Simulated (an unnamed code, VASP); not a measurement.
# N2 in VASP and in the unnamed code

```
N
1.0
    11.00000    0.00000    0.00000
     0.00000   11.50000    0.00000
     0.00000    0.00000   12.00000
N
2
Cartesian
  5.5000 5.7500 5.4490
  5.5000 5.7500 6.5510
```

Alike in both runs: functional PBE; k mesh 1 × 1 × 1; no spin polarisation.

The unnamed code relaxed the structure, and its values are those at the end. VASP's run is a single point on that final structure, the one shown.

```csv
,VASP,unnamed code
version,VASP 6.6.1,unnamed code
potentials or method,"VASP PAW PBE potentials, release 64 (N)","scalar-relativistic, plane waves, PAW"
plane-wave cutoff (eV),520,600
occupations,"gaussian, width 0.01 eV",fixed
valence electrons in the cell,10,10
```

```tsv
	VASP	unnamed code	unnamed code less VASP
gap on the k mesh at the Fermi level (eV)	8.20	8.24	+0.041
least direct gap on the mesh (eV)	8.20	8.24	+0.041
rms of the force components (eV/Å)	1.022	0.000	-1.0221
```

One of these differences is far larger than is usual between the two programs; its cause wasn't traced.

Caveats: the standard files for N, O and F lose accuracy on very short bonds. PBE gaps usually lie below the measured ones, often by a third to a half.

Cost of the runs:

|  | VASP | unnamed code |
| --- | --- | --- |
| wall time | not given | 14 s |
| run on | 1 core | 4 threads |
| processor | Intel Xeon Platinum 8488C (Sapphire Rapids) | AMD EPYC 7R43 (Zen 3) |
| launch command | `mpirun -np 1 vasp_gam > vasp.out` | `dft run input.yaml --threads 4 --pin off --max-ram 10240MiB --backend cpu --events-out ev --progress --plain --runs-dir out` |

Each time is that of a single run on a host shared with other jobs, which can slow it. The unnamed code's time covers its whole relaxation, of 5 steps. The unnamed code was a development build. These times show the scale of the cost.
